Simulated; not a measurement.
**CdSe: a single-point run**

Wanted: a converged single-point run for CdSe, and a check of what comes out. The structure is shown as the input types it. The cell is built on a prototype (honeycomb monolayer) and needn't be the phase found in nature.

Program: an electronic-structure code. Level of theory: density functional or hybrid calculation with the settings of its input, plane waves. These are calculated values, not measurements.

3 further runs of the same task are left out: 3 that didn't finish.

### 1 Starting point

It takes space group P3m1 (No. 156, trigonal). The conventional cell has a = 4.413 Å, b = 4.413 Å, c = 24.600 Å, α = 90.00°, β = 90.00°, γ = 120.00°. Around Cd (site symmetry 3m) lie 3 Se at 2.55 Å. Se (site symmetry 3m) is surrounded by 3 Cd at 2.55 Å.

Structure file:

```cif
data_structure
_symmetry_space_group_name_H-M 'P3m1'
_symmetry_Int_Tables_number 156
_cell_length_a 4.4131
_cell_length_b 4.4131
_cell_length_c 24.6000
_cell_angle_alpha 90.000
_cell_angle_beta 90.000
_cell_angle_gamma 120.000
_cell_volume 414.91
loop_
_atom_site_label
_atom_site_type_symbol
_atom_site_symmetry_multiplicity
_atom_site_Wyckoff_symbol
_atom_site_fract_x
_atom_site_fract_y
_atom_site_fract_z
_atom_site_occupancy
Cd1 Cd 1 b 0.33333 0.66667 0.33106 1
Se1 Se 1 c 0.66667 0.33333 0.33561 1
```

### 2 The calculation

Contents of input.yaml:

```yaml
crystal:
  lattice:
    - [4.4131051849, 0.0, 0.0]
    - [-2.2065525924, 3.8218611997, 0.0]
    - [0.0, 0.0, 24.6]
  atoms:
    - { symbol: Cd, position: [0.3333333333, 0.6666666667, 0.3310589535] }
    - { symbol: Se, position: [0.6666666667, 0.3333333333, 0.3356077131] }
  periodic: [true, true, false]
kpoints:
  mp_grid: { grid: [6, 6, 1] }
hamiltonian:
  xc: pbesol
scf:
  occupations: { method: methfessel_paxton, width: 1.5 }
  n_extra_bands: 4
output:
  forces: true
  stress: true
  eigenvalues: true
```

Run with:

```bash
> dft run input.yaml --threads 4 --pin off --max-ram 4608MiB --backend cpu --events-out ev --progress --plain --runs-dir out
```

What happens when this is run?

This run ends as converged. That alone doesn't make the input a sound one.

The suspect setting: scf.occupations.width is 1.5. A smearing this wide moves electrons out of filled levels into empty ones.

The test: set scf.occupations.width to 0.001.

Of two timed runs behind this (inputs of 2 atoms), the shorter took 3.7 s of wall time and the longer 4.6 s, on 4 threads (processor not recorded). The program was a development build.
